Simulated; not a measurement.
Level of theory: DFT PBE, scalar-relativistic, plane waves, PAW. All cells share a 420 eV cutoff and Γ-centred k meshes spaced about 0.3 Å⁻¹ or finer (0.25 for metals, 2π included). No spin polarisation.

Temperature and zero-point effects are left out.

Compare these two cells of Ga2PN, each relaxed at this level.

A.

```
Ga P N
1.0
    -2.52320    2.52320    4.94980
     2.52320   -2.52320    4.94980
     2.52320    2.52320   -4.94980
Ga P N
4 2 2
Direct
  0.56734 0.62500 0.44234
  0.18266 0.12500 0.55766
  0.87500 0.43266 0.05766
  0.37500 0.81734 0.94234
  0.00000 0.00000 0.00000
  0.75000 0.25000 0.50000
  0.50000 0.50000 0.00000
  0.25000 0.75000 0.50000
```

B.

```
Ga P N
1.0
     3.55324    0.00000    0.00000
    -1.77662    3.07720    0.00000
     0.00000    0.00000    5.90040
Ga P N
2 1 1
Direct
  0.33333 0.66667 0.83493
  0.00000 0.00000 0.40592
  0.00000 0.00000 0.00229
  0.33333 0.66667 0.49986
```

Task: Which form is favoured at zero pressure, and by what margin per atom?

Result: A is lower, by 129 meV/atom. A has P and N ordered on zinc blende sites, space group I-42d (No. 122), 15.8 Å³/atom and a gap of 1.13 eV on its mesh; B has P and N ordered on wurtzite sites, space group P3m1 (No. 156), 16.1 Å³/atom and no gap. In A, around Ga lie 2 N at 2.02 Å and 2 P at 2.35 Å; P is surrounded by 4 Ga at 2.35 Å; around N lie 4 Ga at 2.02 Å. In B, Ga on its first site is surrounded by 1 N at 1.98 Å and 3 P at 2.28 Å; P is surrounded by 4 Ga at 2.28–2.38 Å; around N lie 1 Ga at 1.98 Å and 3 Ga at 2.13 Å; 1 more site not described. Both come from trial cells of a structure search.

Kohn–Sham gaps at this level usually fall short of measured ones. The zero gap of P3m1 may come from the functional, which often closes small gaps. Trial moments fell under 0.15 μB along the way in P3m1; another start might hold them. Cells relaxed within their symmetry can be saddle points.

Wall times, where recorded: PBE single point (2 runs, 4 atoms), 13 s each; PBE cell relaxation (2 runs, 4 to 8 atoms), 69 s to 2.1 min each. They ran on one thread of Intel Xeon Platinum 8259CL (Skylake/Cascade Lake). Launch command: `dft run input.yaml --threads 1 --pin off --max-ram 2560MiB --backend cpu --events-out ev --progress --plain --runs-dir out`. The times give a sense of scale, and aren't a controlled comparison. The hosts were shared with other jobs. The program was a development build.
